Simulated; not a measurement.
The calculation used DFT PBE, scalar-relativistic, plane waves, PAW. All cells share a 420 eV cutoff and Γ-centred k meshes spaced at most about 0.3 Å⁻¹ (about 0.25 or finer for metals, 2π included). No spin polarisation in the final relaxations.

Temperature and zero-point effects are left out. All come from trial cells, and lower structures may exist.

**Question.** Order these relaxed structures of PdPtSe4 by energy, lowest first, with the energy over the lowest of them.
A.

```
CELL_PARAMETERS angstrom
2.82195 -3.67466 0.00000
2.82195 3.67466 0.00000
-0.17574 0.00000 11.64051
ATOMIC_POSITIONS crystal
Pd 0.50000 0.50000 0.00000
Pt 0.00000 0.00000 0.00000
Se 0.74707 0.24455 0.85677
Se 0.24455 0.74707 0.85677
Se 0.25293 0.75545 0.14323
Se 0.75545 0.25293 0.14323
```

B.

```
CELL_PARAMETERS angstrom
3.79321 0.00000 0.00000
-1.89660 3.28501 0.00000
0.00000 0.00000 10.30540
ATOMIC_POSITIONS crystal
Pd 0.00000 0.00000 0.00000
Pt 0.00000 0.00000 0.50000
Se 0.33333 0.66667 0.12470
Se 0.33333 0.66667 0.62518
Se 0.66667 0.33333 0.37482
Se 0.66667 0.33333 0.87530
```

**Answer.** B (0 meV/atom), A (100 meV/atom). Forms: B P-3m1; A C2/m. Counting Se atoms around Pd and Pt (those within 1.25 times the shortest such distance or 1.15 times the sum of covalent radii, 1.27 where that leaves under three): B has Pd 6, Pt 6; A has Pd 4, Pt 4.

No dispersion correction is applied, so the spacing and binding between layers, chains or molecules are poorly described (P-3m1, C2/m), and this can change margins and order among such cells. Spin–orbit coupling, which can matter for Pt, is left out. Cells relaxed within their symmetry can be saddle points. Some structure types and database cells were kept out of the candidates from the start, so a known form may be missing.

Of two of the runs behind this (PBE cell relaxation; inputs of 6 atoms), the shorter took 4.2 min of wall time and the longer 5.9 min, on one thread of Intel Xeon Platinum 8259CL (Skylake/Cascade Lake). Launch command: `dft run input.yaml --threads 1 --pin off --max-ram 2560MiB --backend cpu --events-out ev --progress --plain --runs-dir out`. The hosts were shared, and the program was a development build.
